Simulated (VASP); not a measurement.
Wanted: the native input for a VASP 6.6.1 run.

```
Task                   : single point
Functional             : PBE
Dispersion             : D3(BJ)
Potentials or basis    : VASP PAW PBE potentials, release 64 (H)
Cutoff                 : 450 eV
k mesh                 : 1 × 1 × 1
Occupations            : gaussian, width 0.02 eV
Spin                   : no spin polarisation
Further INCAR settings : ALGO = Normal; EDIFF = 1e-06; NBANDS = 8
```

The structure of H2 lies in POSCAR:

```
H
1.0
   10.0000000000      0.0000000000      0.0000000000
    0.0000000000     10.0000000000      0.0000000000
    0.0000000000      0.0000000000     10.0000000000
H
2
Direct
    0.5000000000      0.5000000000      0.4440000000
    0.5000000000      0.5000000000      0.5560000000
```

These files were run (other wordings do the same):

INCAR

```
SYSTEM = H
ALGO     = Normal         ! electronic algorithm
EDIFF    = 1E-6           ! SCF threshold, eV
ENCUT    = 450            ! plane-wave cutoff, eV
GGA      = PE             ! functional
ISIF     = 2              ! what is computed and relaxed
ISMEAR   = 0              ! smearing method
IVDW     = 12             ! dispersion correction
LASPH    = .True.         ! aspherical terms in the spheres
LCHARG   = .False.        ! write CHGCAR
LREAL    = .False.        ! projectors in reciprocal space
LWAVE    = .False.        ! write WAVECAR
NBANDS   = 8              ! bands
NELM     = 80             ! most SCF steps
PREC     = Accurate       ! precision mode
SIGMA    = 0.02           ! smearing width, eV
```

KPOINTS

```
k-points
0
Gamma
  1 1 1
  0 0 0
```

Potentials or basis: VASP PAW PBE potentials, release 64 (H).

The run is started by

```bash
$ cat potpaw_PBE.64/H/POTCAR > POTCAR
$ mpirun -np 1 vasp_std > vasp.out
```

It gave:

The largest force is 4.639 eV/Å, the gap between the frontier levels is 7.58 eV and the dispersion energy per atom is -0.003 eV.

It took 36 s on 1 thread of AMD EPYC 7R13 Processor (Zen 3), with other jobs on the host, peak memory 0.59 GiB.
